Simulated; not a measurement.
**TiSe (zincblende): how the settings move a single-point run**

Aim: see which settings change the result for TiSe (zincblende), by how much, and at what cost.

Program: an electronic-structure code. Level of theory: reference: DFT PBE, scalar-relativistic, plane waves, PAW. These are calculated values, not measurements.

2 further runs of the same task are left out: 1 that didn't finish, 1 set aside as unsound or not needed. Runs told in other sessions of the task aren't counted.

## 1. The system as given

The structure is cubic, space group F-43m (No. 216). Conventional cell: a = 5.815 Å, b = 5.815 Å, c = 5.815 Å, α = 90.00°, β = 90.00°, γ = 90.00°. Ti (site symmetry -43m) has 4 Se at 2.52 Å in its first shell of neighbours. Around Se (site symmetry -43m) lie 4 Ti at 2.52 Å.

Structure file:

```xyz
2
Lattice="0.0000 2.9075 2.9075 2.9075 0.0000 2.9075 2.9075 2.9075 0.0000" Properties=species:S:1:pos:R:3 pbc="T T T"
Ti    0.0000    0.0000    0.0000
Se    1.4537    1.4537    1.4537
```

## 2. The reference run

input.yaml reads:

```yaml
crystal:
  lattice:
    - [0.0, 2.9074856573, 2.9074856573]
    - [2.9074856573, 0.0, 2.9074856573]
    - [2.9074856573, 2.9074856573, 0.0]
  atoms:
    - { symbol: Ti, position: [0.0, 0.0, 0.0], spin: 1.1 }
    - { symbol: Se, position: [0.25, 0.25, 0.25] }
basis:
  ecutwfc: 420
  ecutrho_ratio: 4
kpoints:
  mp_grid: { grid: [10, 10, 10] }
hamiltonian:
  xc: pbe
scf:
  occupations: { method: gaussian, width: 0.05 }
output:
  forces: true
  stress: true
  eigenvalues: true
  populations: true
magnetization:
  spin_polarized: true
```

Command:

```console
$ dft run input.yaml --threads 2 --pin off --max-ram 2662MiB --backend cpu --events-out ev --progress --plain --runs-dir out
```

## 3. Changed: ecutwfc 550 eV, xc revpbe, chi_scale 0.0

input.yaml reads:

```yaml
crystal:
  lattice:
    - [0.0, 2.9074856573, 2.9074856573]
    - [2.9074856573, 0.0, 2.9074856573]
    - [2.9074856573, 2.9074856573, 0.0]
  atoms:
    - { symbol: Ti, position: [0.0, 0.0, 0.0], spin: 2.0 }
    - { symbol: Se, position: [0.25, 0.25, 0.25] }
basis:
  ecutwfc: "550 eV"
  ecutrho_ratio: 4
kpoints:
  mp_grid: { grid: [10, 10, 10] }
hamiltonian:
  xc: revpbe
scf:
  occupations: { method: gaussian, width: 0.05 }
  initial_density: { chi_scale: 0.0 }
output:
  forces: true
  stress: true
  write_density: true
  write_potential: true
  elf: true
  volumetric_format: npy
magnetization:
  spin_polarized: true
```

## 4. Changing settings: ecutwfc 33.1 Ry, occupations.method fermi_dirac, occupations.width 0.025, eigensolver.kind davidson

input.yaml reads:

```yaml
crystal:
  lattice:
    - [0.0, 2.9074856573, 2.9074856573]
    - [2.9074856573, 0.0, 2.9074856573]
    - [2.9074856573, 2.9074856573, 0.0]
  atoms:
    - { symbol: Ti, position: [0.0, 0.0, 0.0], spin: 2.0 }
    - { symbol: Se, position: [0.25, 0.25, 0.25] }
basis:
  ecutwfc: "33.1 Ry"
  ecutrho_ratio: 4
kpoints:
  mp_grid: { grid: [10, 10, 10] }
hamiltonian:
  xc: pbe
scf:
  occupations: { method: fermi_dirac, width: 0.025 }
  eigensolver: { kind: davidson }
output:
  forces: true
  stress: true
magnetization:
  spin_polarized: true
```

Before running it: what results should come out? Wanted: for each run, ending; energy change; pressure; gap; abs. moment; force.

**Answer**, as computed:

```tsv
run	ending	energy change	pressure (GPa)	gap (eV)	abs. moment (μB)	force (eV/Å)	cycles	time
reference	converged	0	0.1	0.00	1.47	0.00	13	17 s
1: ecutwfc 550 eV, xc revpbe, chi_scale 0.0	converged	not comparable	1.8	0.00	1.55	0.00	13	11 s
2: ecutwfc 33.1 Ry, occupations.method fermi_dirac, occupations.width 0.025, eigensolver.kind davidson	converged	-0.3 meV/atom (σ→0)	0.0	0.00	1.47	0.00	13	16 s
```

Times don't compare one to one where runs were asked for different outputs or read a saved state (see the inputs); cycles may leave out searches for a lower state.

Residual by cycle in the longest SCF loop of each run; runs are numbered as in the table. The quantity is the density residual dr2, in eV.

```tsv
cycle	reference	run 1	run 2
1	3.06	0.609	3.28
2	1.32	0.334	1.49
3	0.123	0.0973	0.0745
4	0.0142	0.00998	0.00899
5	0.00489	0.00396	0.00343
6	5.2e-4	0.00111	5.1e-4
8	2.6e-5	2.1e-5	2.2e-5
9	1.4e-5	1.2e-6	5.8e-6
10	1.4e-6	3.9e-7	1.2e-6
11	1.8e-7	1.7e-7	2.7e-7
12	2.8e-8	2.4e-8	2.1e-8
13	1.6e-10	3.0e-9	4.8e-9
```

**Reading.** «ecutwfc 33.1 Ry, occupations.method fermi_dirac, occupations.width 0.025, eigensolver.kind davidson» moves the energy by -0.3 meV/atom. The pressure spans 0.0 to 1.8 GPa over the reference and the converged variants.

Run times: 3 timed runs behind this (inputs of 2 atoms) took 11 to 17 s of wall time each, on 2 threads of Arm Neoverse V2. Of these: PBE single point, 17 s. The hosts were shared with other jobs. The program was a development build.
